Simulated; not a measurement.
Method: DFT PBE, scalar-relativistic, plane waves, PAW. All cells share a 420 eV cutoff and Γ-centred k meshes spaced about 0.3 Å⁻¹ or finer (0.25 for metals, 2π included). No spin polarisation.

Relaxed structures of Sn3TeN4, with energies over the first row. Coordination counts N or Te atoms around Sn (for each partner element, those within 1.25 times its shortest distance or 1.15 times the sum of covalent radii, where it is the nearest in units of that sum or under 1.3; the shortest distance is added where it is long for a bond; a slash parts the counts of unlike sites).

| # | form | sites | V (Å³/atom) | coordination | ΔE (meV/atom) |
| --- | --- | --- | --- | --- | --- |
| 1 | C2/m | Sn 4e, 2b; Te 2d; N 8j | 25.1 | Sn 2/4 from 2.7 Å | 0 |
| 2 | Pmm2 | Sn 2g, 1c; Te 1d; N 2h, 1a, 1b | 18.6 | Sn 4/6 | 281 |

A further structure, relaxed alike:

```cif
data_structure
_symmetry_space_group_name_H-M 'Pmmm'
_symmetry_Int_Tables_number 47
_cell_length_a 3.7950
_cell_length_b 5.4407
_cell_length_c 17.3802
_cell_angle_alpha 90.000
_cell_angle_beta 90.000
_cell_angle_gamma 90.000
_cell_volume 358.86
loop_
_atom_site_label
_atom_site_type_symbol
_atom_site_symmetry_multiplicity
_atom_site_Wyckoff_symbol
_atom_site_fract_x
_atom_site_fract_y
_atom_site_fract_z
_atom_site_occupancy
Sn1 Sn 1 h 0.50000 0.50000 0.50000 1
Sn2 Sn 1 b 0.50000 0.00000 0.00000 1
Sn3 Sn 1 d 0.50000 0.00000 0.50000 1
Te1 Te 1 e 0.00000 0.50000 0.00000 1
N1 N 4 w 0.14488 0.00000 0.24532 1
```

Task: Where does it fall in the ranking, and at what energy?

Result: It falls between rows 1 and 2, 95 meV/atom above row 1, with space group Pmmm (No. 47) and 44.9 Å³/atom. Counting N or Te atoms around Sn, this cell has Sn 4 from 3.3 Å/8 from 4.6 Å/16 from 5.4 Å and row 1 has Sn 2/4 from 2.7 Å. This cell and row 1 both hold N–N pairs as short as in free N₂ molecules. Sn on its first site has 2 Sn at 2.72 Å; Sn on its second site is surrounded by 4 Te at 3.32 Å and 2 Sn at 3.80 Å; Te is surrounded by 4 Sn at 3.32 Å and 2 Te at 3.80 Å; around N lies 1 N at 1.10 Å; 1 more site not described.

Even the lowest cell shown lies +0.29 eV/atom against the elements' standard structures at this level. No dispersion correction is applied, so the spacing and binding between layers, chains or molecules are poorly described (Pmmm), and this can change margins and order among such cells. Spin–orbit coupling, which can matter for Te, is left out. Row 1 has imaginary phonons (to 67i cm⁻¹ on its k mesh, which matters in a metal), so it may be a saddle point. Other cells relaxed within their symmetry can be saddle points. Some candidate types were left out of the draw beforehand, so a known form may be missing.

Wall times, where recorded: PBE cell relaxation (3 runs, 8 atoms), 90 s to 9 min each on one thread; PBE phonon run, 18 min on 3 threads. They ran on Arm Neoverse V1. Launch command of the longest: `dft run input.yaml --threads 3 --pin off --max-ram 7680MiB --backend cpu --events-out ev --progress --plain --runs-dir out`. The times give a sense of scale, and aren't a controlled comparison. The hosts were shared, and the program was a development build.
